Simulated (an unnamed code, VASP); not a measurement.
## GaN (an interface model): VASP beside the unnamed code

```
CELL_PARAMETERS angstrom
3.17406 0.00000 0.00000
-1.58703 2.74881 0.00000
0.00000 0.00000 20.73286
ATOMIC_POSITIONS crystal
Ga 0.00000 0.00000 0.00000
Ga 0.33333 0.66667 0.12500
Ga 0.66667 0.33333 0.25000
Ga 0.00000 0.00000 0.37500
Ga 0.33333 0.66667 0.50000
Ga 0.66667 0.33333 0.62500
Ga 0.00000 0.00000 0.75000
Ga 0.33333 0.66667 0.87500
N 0.00000 0.00000 0.09375
N 0.33333 0.66667 0.21875
N 0.66667 0.33333 0.34375
N 0.00000 0.00000 0.46875
N 0.33333 0.66667 0.59375
N 0.66667 0.33333 0.71875
N 0.00000 0.00000 0.84375
N 0.33333 0.66667 0.96875
```

The cell was built by a generator and needn't be a form met in nature.

Alike in both runs: functional r2SCAN; dispersion rVV10; k mesh 8 × 8 × 2; occupations gaussian, width 0.03 eV; no spin polarisation.

The unnamed code relaxed the structure, and its values are those at the end. VASP's run is a single point on that final structure, the one shown.

```csv
,VASP,unnamed code
version,VASP 6.6.1,unnamed code
potentials or method,"VASP PAW PBE potentials, release 64 (Ga_d, N)","scalar-relativistic, plane waves, PAW"
plane-wave cutoff (eV),520,500
valence electrons in the cell,144,144
```

The unnamed code gave:

```
gap on the k mesh at the Fermi level (eV) : 2.20
least direct gap on the mesh (eV)         : 2.20
pressure (GPa)                            : 0.0
rms of the force components (eV/Å)        : 0.015
```

Task: What did VASP give for the same quantities?

Result: gap on the k mesh at the Fermi level (eV): 2.19; least direct gap on the mesh (eV): 2.19; pressure (GPa): 0.9; rms of the force components (eV/Å): 0.012.

The unnamed code warned: «structure_snapped_to_symmetry».

Caveats: the PAW data sets were made with another functional, which shifts forces and pressure a little (VASP). r2SCAN opens gaps a little over a GGA but as a rule still falls short of measured ones.
